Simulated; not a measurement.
**Band table of GaN (rocksalt type)**

```
CELL_PARAMETERS angstrom
0.00000 1.72762 1.72762
1.72762 0.00000 1.72762
1.72762 1.72762 0.00000
ATOMIC_POSITIONS crystal
Ga 0.00000 0.00000 0.00000
N 0.50000 0.50000 0.50000
```

The cell comes from a relaxation on PAW files under the same functional, begun from a prototype that needn't be the stable phase.

All numbers are r²SCAN results (scalar-relativistic) from the program, with a Γ-centred 15×15×15 k mesh, Fermi–Dirac smearing of 0.1 eV, no spin polarisation. Methods: LAPW: all electrons, basis error target 1 meV/atom.

This run: volume at 0.55 of the series' base cell.

Path points, in fractions of the reciprocal vectors: Γ (0.000, 0.000, 0.000), X (0.500, 0.000, 0.500), U (0.625, 0.250, 0.625), K (0.375, 0.375, 0.750), L (0.500, 0.500, 0.500), W (0.500, 0.250, 0.750). The distance column jumps between branches of the path. Levels in eV from the valence-band top; bands 6 to 15, counted from the lowest band of the run. The gap is 6.27 eV, the pressure 528.5 GPa.

```
# k(1/Å) point b6 b7 b8 b9 b10 b11 b12 b13 b14 b15
0.000 Γ -26.53 -15.95 -15.95 -15.95 -15.56 -15.56 -2.04 -2.04 -2.04 12.25
0.227 - -26.36 -15.99 -15.93 -15.93 -15.70 -15.54 -2.17 -2.17 -2.11 12.58
0.455 - -25.84 -16.10 -16.07 -15.86 -15.86 -15.49 -2.57 -2.57 -2.36 13.47
0.682 - -25.03 -16.53 -16.25 -15.73 -15.73 -15.42 -3.22 -3.22 -2.82 12.72
0.909 - -24.03 -16.86 -16.44 -15.53 -15.53 -15.33 -4.05 -4.05 -3.63 11.40
1.137 - -23.07 -16.79 -16.62 -15.28 -15.28 -15.24 -4.94 -4.94 -4.92 9.22
1.364 - -22.40 -16.78 -16.04 -15.17 -15.01 -15.01 -6.73 -5.76 -5.76 7.48
1.591 - -22.11 -16.88 -15.12 -14.80 -14.80 -14.68 -8.76 -6.34 -6.34 6.55
1.818 X -22.04 -16.91 -15.10 -14.72 -14.72 -13.70 -9.95 -6.56 -6.56 6.27
1.899 - -22.03 -16.91 -15.12 -14.79 -14.72 -13.61 -9.97 -6.64 -6.51 6.35
1.979 - -21.99 -16.91 -15.18 -14.97 -14.73 -13.36 -10.02 -6.86 -6.38 6.56
2.060 - -21.93 -16.90 -15.27 -15.18 -14.74 -13.05 -10.13 -7.17 -6.17 6.86
2.140 - -21.84 -16.90 -15.40 -15.39 -14.76 -12.69 -10.30 -7.53 -5.88 7.18
2.220 - -21.74 -16.90 -15.58 -15.54 -14.78 -12.30 -10.55 -7.87 -5.53 7.48
2.301 - -21.61 -16.91 -15.77 -15.69 -14.80 -11.89 -10.91 -8.14 -5.13 7.74
2.381 - -21.48 -16.94 -15.93 -15.85 -14.83 -11.45 -11.35 -8.32 -4.68 7.97
2.461 U -21.34 -16.99 -16.07 -16.01 -14.87 -11.84 -11.00 -8.42 -4.21 8.20
3.575 K -21.34 -16.99 -16.07 -16.01 -14.87 -11.84 -11.00 -8.42 -4.21 8.20
3.816 - -21.02 -17.30 -16.42 -16.39 -15.00 -13.22 -9.53 -8.38 -2.68 8.96
4.057 - -21.25 -17.56 -16.66 -16.54 -15.16 -14.08 -8.00 -7.95 -1.26 9.98
4.298 - -22.26 -17.32 -16.72 -16.55 -15.34 -14.57 -7.30 -6.34 -0.29 11.29
4.539 - -23.58 -16.83 -16.58 -16.46 -15.53 -14.94 -6.28 -4.83 -0.04 12.70
4.780 - -24.80 -16.35 -16.30 -16.30 -15.70 -15.26 -5.00 -3.57 -0.46 13.18
5.022 - -25.74 -16.13 -16.04 -15.96 -15.83 -15.50 -3.63 -2.68 -1.18 13.29
5.263 - -26.33 -16.00 -15.94 -15.92 -15.67 -15.58 -2.50 -2.19 -1.80 12.60
5.504 Γ -26.53 -15.95 -15.95 -15.95 -15.56 -15.56 -2.04 -2.04 -2.04 12.25
5.701 - -26.40 -15.99 -15.94 -15.94 -15.60 -15.60 -2.44 -1.96 -1.96 12.48
5.897 - -26.00 -16.09 -15.95 -15.95 -15.66 -15.66 -3.53 -1.74 -1.74 12.80
6.094 - -25.35 -16.26 -16.13 -16.13 -15.58 -15.58 -5.06 -1.42 -1.42 11.94
6.291 - -24.47 -16.50 -16.39 -16.39 -15.42 -15.42 -6.79 -1.04 -1.04 10.59
6.488 - -23.40 -16.86 -16.65 -16.65 -15.25 -15.25 -8.48 -0.66 -0.66 9.40
6.685 - -22.19 -17.38 -16.86 -16.86 -15.10 -15.10 -9.93 -0.32 -0.32 8.51
6.882 - -20.99 -18.09 -17.00 -17.00 -14.99 -14.99 -10.90 -0.08 -0.08 7.97
7.079 L -20.27 -18.62 -17.05 -17.05 -14.96 -14.96 -11.25 0.00 0.00 7.78
7.239 - -20.32 -18.55 -17.02 -16.97 -14.96 -14.92 -11.24 -0.45 -0.18 8.15
7.400 - -20.46 -18.35 -16.92 -16.80 -14.96 -14.79 -11.20 -1.58 -0.71 9.01
7.561 - -20.65 -18.05 -16.78 -16.62 -14.96 -14.49 -11.12 -3.01 -1.57 10.04
7.721 - -20.83 -17.68 -16.60 -16.52 -14.95 -13.99 -10.98 -4.53 -2.68 11.11
7.882 - -20.99 -17.31 -16.49 -16.43 -14.91 -13.27 -10.74 -6.04 -3.92 11.69
8.043 - -21.12 -16.97 -16.51 -16.32 -14.84 -12.40 -10.38 -7.48 -5.15 11.80
8.204 - -21.19 -16.69 -16.53 -16.33 -14.75 -11.40 -9.95 -8.81 -6.17 12.02
8.364 W -21.22 -16.53 -16.53 -16.39 -14.72 -10.61 -9.72 -9.72 -6.61 12.14
8.478 - -21.26 -16.65 -16.39 -16.33 -14.72 -10.59 -10.32 -9.12 -6.61 11.74
8.592 - -21.36 -16.74 -16.21 -16.17 -14.72 -10.92 -10.53 -8.55 -6.60 10.80
8.705 - -21.51 -16.80 -15.99 -15.94 -14.72 -11.51 -10.44 -8.01 -6.60 9.68
8.819 - -21.67 -16.85 -15.74 -15.69 -14.72 -12.08 -10.33 -7.53 -6.59 8.59
8.933 - -21.82 -16.88 -15.46 -15.45 -14.72 -12.62 -10.20 -7.13 -6.58 7.64
9.046 - -21.94 -16.90 -15.26 -15.16 -14.72 -13.11 -10.07 -6.82 -6.57 6.90
9.160 - -22.02 -16.91 -15.14 -14.87 -14.72 -13.52 -9.98 -6.62 -6.56 6.43
9.274 X -22.04 -16.91 -15.10 -14.72 -14.72 -13.70 -9.95 -6.56 -6.56 6.27
```

Time and hardware: the run behind this (2 atoms in its input) needed 28 s (wall time) on one thread of Arm Neoverse V1, with a peak memory of 0.47 GiB. The command was `dft run input.yaml --threads 1 --pin off --max-ram 2048MiB --backend cpu --events-out ev --progress --plain --runs-dir out`. The host was shared, so the time is rough. The program was a development build.
